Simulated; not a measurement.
**Computed properties of MoS₂ (bilayer, stacking AA')**

All numbers come from an electronic-structure code. The cell comes from a prototype generator: it can be a known phase or a hypothetical one. No magnetic order is allowed.

Structure: a MoS₂ bilayer, stacking AA', at its r2SCAN+rVV10 minimum. The sheet's in-plane cell has a = 3.172 Å, b = 3.172 Å (γ = 120.0°), and its outermost atoms lie 9.34 Å apart along the normal. Around Mo lie 6 S at 2.40 Å; around S lie 3 Mo at 2.40 Å.

```cif
data_structure
_symmetry_space_group_name_H-M 'P 1'
_symmetry_Int_Tables_number 1
_cell_length_a 3.1724
_cell_length_b 3.1724
_cell_length_c 43.3800
_cell_angle_alpha 90.000
_cell_angle_beta 90.000
_cell_angle_gamma 120.000
_cell_volume 378.09
loop_
_atom_site_label
_atom_site_type_symbol
_atom_site_fract_x
_atom_site_fract_y
_atom_site_fract_z
_atom_site_occupancy
Mo1 Mo 0.33333 0.66667 0.25088 1
S1 S 0.66667 0.33333 0.28676 1
S2 S 0.66667 0.33333 0.21503 1
Mo2 Mo 0.66667 0.33333 0.39457 1
S3 S 0.33333 0.66667 0.43043 1
S4 S 0.33333 0.66667 0.35870 1
```
Periodic in the plane only; c spans the vacuum.

Relaxed lattice by functional, symmetry kept:

| functional | k mesh | a (Å) | thickness (Å) |
| --- | --- | --- | --- |
| PBE-D3(BJ) | 12×12×1 | 3.152 | 9.19 |
| r2SCAN+rVV10 | 12×12×1 | 3.172 | 9.34 |
| PBE-D4 | 12×12×1 | 3.154 | 9.23 |

On this one geometry the levels give:
```
  level   k mesh  gap (eV)      kind  edges  least direct gap (eV)       rough cost
    LDA  12×12×1      1.21  indirect  Γ → K                   1.67  40 core-seconds
    PBE  12×12×1      1.24  indirect  Γ → K                   1.67  50 core-seconds
PBE+SOC  12×12×1      1.23  indirect  Γ → K                   1.62   4 core-minutes
 r2SCAN  12×12×1      1.31  indirect  Γ → K                   1.78  90 core-seconds
  HSE06    6×6×1      1.73  indirect  Γ → K                   2.13  12 core-minutes
   PBE0    6×6×1      2.39  indirect  Γ → K                   2.79  13 core-minutes
```
PBE, PBE+SOC: smearing of 0.02 eV; the others have fixed occupations.
Wave cutoffs: 420 eV, 500 eV (r2SCAN).
Costs come from shared machines and give only the order; PBE's includes the band path. The runs had 4 threads of Arm Neoverse N1 (shared host).

The HSE06 gap is indirect, 1.73 eV (Γ to K), below the direct gap of 2.13 eV at K. Spin-orbit coupling changes the PBE gap by -0.01 eV, to 1.23 eV.

r2SCAN covers 16 % of the step from PBE to HSE06, while HSE06 needs about 8 times r2SCAN's rough cost (on a coarser mesh). Spin-orbit coupling moves the least or the direct gap by up to 0.05 eV, so it is at the margin where a tenth of an eV counts. All these functionals give a gap of the same kind, indirect.

Only the levels marked +SOC include spin-orbit coupling.

The meshes of the hybrids are coarse, so their gaps aren't converged to the digits shown.
